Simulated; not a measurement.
Start of a relaxation of Si₃GeC₄:

```xyz
8
Lattice="4.8788 0.0000 0.0000 0.0000 4.8788 0.0000 0.0000 0.0000 4.8788" Properties=species:S:1:pos:R:3 pbc="T T T"
Si    0.0000    2.4394    2.4394
Si    2.4394    0.0000    2.4394
Si    2.4394    2.4394    0.0000
Ge    0.0000    0.0000    0.0000
C     1.2197    1.2197    3.6591
C     1.2197    3.6591    1.2197
C     3.6591    1.2197    1.2197
C     3.6591    3.6591    3.6591
```

Level of theory: DFT PBE, scalar-relativistic, plane waves, PAW. Cutoff 420 eV, Gaussian smearing, Γ-centred meshes. Cell and atoms relax first on a coarse mesh and then on a converged one. In between, the cell is made exact in the group found at 0.06 Å. The steps can't lower the symmetry of their start. No spin polarisation.

A guess keeps its type if space group and coordination stay and the shape of the cell changes little (axis ratios within about 15 %, angles within 6°); the volume may change.

Question: Does this structure survive the relaxation?

Answer: It keeps its type. The symmetry stays P-43m (No. 215). The volume per atom shrinks by 24.9 %, from 14.5 to 10.9 Å³. The shortest distance goes from 2.11 Å (Ge–C and Si–C) to 1.90 Å (Si–C). Counting neighbours within 15 % of an atom's shortest distance, the start has C 4, Ge 4, Si 4 and the end C 4, Ge 4, Si 4.

The last run used a 6×6×6 mesh for its 8-atom cell and Gaussian smearing of 0.02 eV. Symmetry constrained the relaxation, so the result can be a saddle point.

Wall times with 8 atoms in the input, where recorded: PBE single point, 3.2 s; PBE cell relaxation (2 runs), 19 to 22 s each. They ran on one thread of Arm Neoverse V1. Launch command: `dft run input.yaml --threads 1 --pin off --max-ram 2560MiB --backend cpu --events-out ev --progress --plain --runs-dir out`. The times give a sense of scale, and aren't a controlled comparison. The hosts were shared, so the times are rough. The program was a development build.
